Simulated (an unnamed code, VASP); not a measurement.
**Two plane-wave programs on TlBr**

```
CELL_PARAMETERS angstrom
-0.04744 3.29328 3.29328
3.29328 -0.04744 3.29328
3.29328 3.29328 -0.04744
ATOMIC_POSITIONS crystal
Tl 0.00000 0.00000 0.00000
Br 0.50000 0.50000 0.50000
```

Change from the starting cell: shear_111 strain -2.1%.

Alike in both runs: task single point; functional PBE; k mesh 6 × 6 × 6; occupations fermi-dirac, width 0.02 eV; no spin polarisation.

```csv
,VASP,unnamed code
version,VASP 6.6.1,unnamed code
potentials or method,"VASP PAW PBE potentials, release 64 (Tl_d, Br)","plane waves, PAW"
plane-wave cutoff (eV),520,420
valence electrons in the cell,20,20
```

VASP gave:

* gap on the k mesh at the Fermi level (eV): 2.04
* pressure (GPa): 1.2

Problem. Estimate the unnamed code's values.

Solution. gap on the k mesh at the Fermi level (eV): 2.03; pressure (GPa): 1.2.

With one functional, cell and mesh, what is left measures potentials, basis and numerics.

Caveats: spin-orbit coupling is left out, which as a rule narrows the gap of such compounds by several tenths of an eV. A k mesh can miss the band edges.
